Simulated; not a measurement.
The numbers come from plane-wave PAW DFT: r2SCAN, no spin polarisation, 500 eV, 5×5×2 (shifted by 0.5, 0, 0 steps) k points, fermi-dirac occupations (width 0.1 eV). Nothing was relaxed.

Computed maps in the lattice plane spanned by b (left to right, 3.50 Å, 11 points from zero) and c (bottom to top, 8.72 Å, 26 points from zero), 88° apart, at height 0.467 along a. The fields are smooth PAW ones with compensation charges, not the true ones near nuclei.

Valence density. Digits on a logarithmic scale: 0 up to 0.03 e/Å³, each further digit a factor of 1.6, 9 from 1.3 e/Å³ up:
```
99989999779
99987777679
99976555569
99866554457
66667776555
45678888754
34688788864
34688558864
23688778863
12568888752
01356776531
00134444310
00011221100
00000000000
11000000000
22100000012
22210000012
22210000012
22110000012
11110000001
00112221000
01234443210
12346765421
33468998643
55689999754
78789999866
```

**Question.** The cell is GeBrN. Which atoms lie within 0.2 Å of this plane, and where (fractions of b and c)?

**Answer.** Ge at (0.06, 0.92), N at (0.50, 0.02), Br at (0.50, 0.69). The whole cell:
```xyz
6
Lattice="4.1371 0.2498 -0.0137 0.2173 3.4880 0.0599 -0.0289 0.1455 8.7139" Properties=species:S:1:pos:R:3 pbc="T T T"
Ge    0.2041    1.4952    1.0251
Ge    1.9182    0.4651    7.9827
N     0.0744    0.2342    8.1971
N     2.0926    1.8583    0.1588
Br    0.3614    0.2946    2.8654
Br    2.1419    1.9510    6.0224
```

Origin: a known structure type with other elements, at an estimated volume, so it need not be a known compound. Caveats: the k mesh is coarse if the cell is a metal; atoms or cell far from equilibrium.

Run time: the run behind this (6 atoms in its input) took 16 s of wall time on one thread (processor not recorded). The program was a development build.
